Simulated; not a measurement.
A generator proposed this cell of P.

```cif
data_structure
_symmetry_space_group_name_H-M 'Cmcm'
_symmetry_Int_Tables_number 63
_cell_length_a 5.5030
_cell_length_b 12.3890
_cell_length_c 3.5086
_cell_angle_alpha 90.000
_cell_angle_beta 90.000
_cell_angle_gamma 90.000
_cell_volume 239.21
loop_
_atom_site_label
_atom_site_type_symbol
_atom_site_symmetry_multiplicity
_atom_site_Wyckoff_symbol
_atom_site_fract_x
_atom_site_fract_y
_atom_site_fract_z
_atom_site_occupancy
P1 P 8 g 0.27760 0.45760 0.25000 1
P2 P 8 g 0.29130 0.29160 0.25000 1
```

Level of theory: DFT PBE, scalar-relativistic, plane waves, PAW. Plane waves to 420 eV, a k mesh through Γ of 4×4×6 on the computed 8-atom cell and Gaussian smearing (0.10 eV); no spin polarisation.

Energies count from the standard state of P at the same level. The references include black phosphorus.

Question: What does a single point on this coarse mesh give?

Answer: The pressure is 30.2 GPa (the mean over three directions, positive in compression), the largest force is 0.65 eV/Å, and the energy is +0.97 eV/atom against the standard state. The shortest distance is 2.04 Å.

Question: Is it a good guess?

Answer: A rough one: relaxing gains about 0.83 eV/atom (the start's value is from the coarse mesh, so the gain is rough) in 68 ionic steps and ends at +0.14 eV/atom on the finer mesh. The symmetry stays Cmcm (No. 63). The volume per atom grows by 72.6 %, from 15.0 to 25.8 Å³. The shortest distance goes from 2.04 Å (P–P) to 2.22 Å (P–P). Conventional cell: a = 5.342 Å, b = 23.712 Å, c = 3.260 Å. P on its first site is surrounded by 2 P at 2.22 Å and 2 P at 2.66–2.68 Å; P on its second site is surrounded by 3 P at 2.25–2.31 Å.

The last run used an 8×8×12 mesh (in the run's order of axes) for its 8-atom cell and Gaussian smearing of 0.10 eV. Weakly bound directions are ill-defined at this level, which has no dispersion term. The reference form of P is held partly by dispersion forces, which this level lacks. The relaxation can't lower the symmetry of the start, and the grade says only how near the guess is to its own end. A structure relaxed within its symmetry needn't be a true minimum. Another cell of P relaxed alike, in Pm-3m, lies 51 meV/atom lower, so this cell isn't the stable form at this level.

Wall-clock times, where recorded: PBE single point (8 atoms), 6.7 s; PBE cell relaxation (4 runs), 11 s to 27 min each. They ran on one thread of Arm Neoverse V1 or Arm Neoverse V2. Launch command: `dft run input.yaml --threads 1 --pin off --max-ram 2560MiB --backend cpu --events-out ev --progress --plain --runs-dir out`. The times give a sense of scale, and aren't a controlled comparison. The hosts were shared with other jobs. The program was a development build.
